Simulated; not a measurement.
## A trial form of Cu4Bi2S

These are results of an electronic-structure code, DFT PBE, scalar-relativistic, plane waves, PAW, not measurements. Cutoff 420 eV, Gaussian smearing, Γ-centred meshes. Cell and atoms relax first on a coarse mesh, the cell is then made exact in the group found at 0.06 to 0.08 Å, and last on a converged mesh; the steps can't lower the symmetry of their start. Collinear spin, starting moments Cu 1.0 (×4) μB; the moments died out early, so the last step has no spin.

A trial structure of Cu4Bi2S was built thus: random cell by space group and Wyckoff sites (P6/mmm, No. 191). Lengths were set from tabulated atomic sizes, so they are only a guess.

```cif
data_structure
_symmetry_space_group_name_H-M 'P6/mmm'
_symmetry_Int_Tables_number 191
_cell_length_a 4.3715
_cell_length_b 4.3715
_cell_length_c 8.1289
_cell_angle_alpha 90.000
_cell_angle_beta 90.000
_cell_angle_gamma 120.000
_cell_volume 134.53
loop_
_atom_site_label
_atom_site_type_symbol
_atom_site_symmetry_multiplicity
_atom_site_Wyckoff_symbol
_atom_site_fract_x
_atom_site_fract_y
_atom_site_fract_z
_atom_site_occupancy
Cu1 Cu 2 c 0.33333 0.66667 0.00000 1
Cu2 Cu 2 d 0.33333 0.66667 0.50000 1
Bi1 Bi 2 e 0.00000 0.00000 0.71017 1
S1 S 1 a 0.00000 0.00000 0.00000 1
```

Formation energies are uncorrected and refer to the elements' standard structures at the same level.

Question: Where does the relaxation end?

Answer: The symmetry stays P6/mmm (No. 191). The volume per atom grows by 17.5 %, from 19.2 to 22.6 Å³. The shortest distance goes from 2.36 Å (Bi–S) to 2.41 Å (Cu–S and Cu–Cu). The ratio c/a of the conventional cell changes by a factor of 1.35. Conventional cell: a = 4.177 Å, c = 10.465 Å. Cu on its first site has 3 S at 2.41 Å and 3 Cu at 2.41 Å; Cu on its second site has 3 Cu at 2.41 Å and 6 Bi at 2.90 Å; Bi has 6 Cu at 2.90 Å, 1 Bi at 3.23 Å and 1 S at 3.62 Å; around S lie 6 Cu at 2.41 Å and 2 Bi at 3.62 Å.

```cif
data_structure
_symmetry_space_group_name_H-M 'P6/mmm'
_symmetry_Int_Tables_number 191
_cell_length_a 4.1766
_cell_length_b 4.1766
_cell_length_c 10.4653
_cell_angle_alpha 90.000
_cell_angle_beta 90.000
_cell_angle_gamma 120.000
_cell_volume 158.10
loop_
_atom_site_label
_atom_site_type_symbol
_atom_site_symmetry_multiplicity
_atom_site_Wyckoff_symbol
_atom_site_fract_x
_atom_site_fract_y
_atom_site_fract_z
_atom_site_occupancy
Cu1 Cu 2 c 0.33333 0.66667 0.00000 1
Cu2 Cu 2 d 0.33333 0.66667 0.50000 1
Bi1 Bi 2 e 0.00000 0.00000 0.65428 1
S1 S 1 a 0.00000 0.00000 0.00000 1
```

Question: How does it come out in energy, and is it a metal?

Answer: The energy over the elements is +0.12 eV/atom and the gap on the 12×12×4 mesh of the 7-atom cell is 0 eV (a metal).

The separate elements lie lower, so it is unstable against them.

The last run used Gaussian smearing of 0.10 eV. Spin–orbit coupling, which can matter for Bi, is left out. No Hubbard U is applied to the 3d shell of Cu. The reference form of S is held partly by dispersion forces, which this level lacks. Symmetry constrained the relaxation, so the result can be a saddle point. Another cell of the same search, in P-3m1, lies 21 meV/atom lower, so this cell isn't the stable form at this level.

Time and hardware: 3 of the runs behind this (PBE cell relaxation; inputs of 7 atoms) took 2.2 to 4.3 min of wall time each, on one thread of Arm Neoverse V1. Launch command: `dft run input.yaml --threads 1 --pin off --max-ram 2560MiB --backend cpu --events-out ev --progress --plain --runs-dir out`. The hosts were shared, so the times are rough. The program was a development build.
